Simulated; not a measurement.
## Structures of Mg3F: which is lowest?

Plane-wave DFT with scalar-relativistic PAW potentials, cutoff 420 eV, Γ-centred meshes chosen by cell and gap, Gaussian smearing with energies taken to zero width. Every cell was relaxed (cell and atoms) in a run of its own, within the symmetry of its start. Functional: PBE.

Relaxed structures (starts from databases or built by putting these elements on another compound's sites):
A. Fm-3m, 4 atoms in the computed cell, a = 6.982 Å; sites (symmetry × multiplicity) Mg -43m × 8 + m-3m × 4, F m-3m × 4; start: built
B. Pm-3n, 8 atoms in the computed cell, a = 5.480 Å; sites (symmetry × multiplicity) Mg -4m.2 × 6, F m-3. × 2; start: built
C. R-3c, 8 atoms in the computed cell, a = 5.812 Å, c = 15.384 Å; sites (symmetry × multiplicity) Mg .2 × 18, F -3. × 6; start: built

Task: Rank them by energy. Could pressure change the order?

Result:
| structure | group | E − E(lowest) (meV/atom) | V (Å³/atom) | gap on mesh (eV) |
| --- | --- | --- | --- | --- |
| C | R-3c | 0.0 | 18.75 | 0.00 |
| B | Pm-3n | 405 | 20.57 | 0.00 |
| A | Fm-3m | 492 | 21.27 | 0.00 |

C is lowest, 405 meV/atom under B. The lowest is also the densest of these, so pressure wouldn't bring one of the others in at first order. Other structures may lie lower than all of these, and vibrations aren't counted.

Spin polarisation was left out, and a magnetic state may lie lower.

Time and hardware: 3 timed runs behind this (PBE cell relaxation; inputs of 4 to 8 atoms) took 20 s to 3.8 min of wall time each, on one thread of Arm Neoverse V2. Launch command: `dft run input.yaml --threads 1 --pin off --max-ram 2560MiB --backend cpu --events-out ev --progress --plain --runs-dir out`. The hosts were shared with other jobs. The program was a development build.
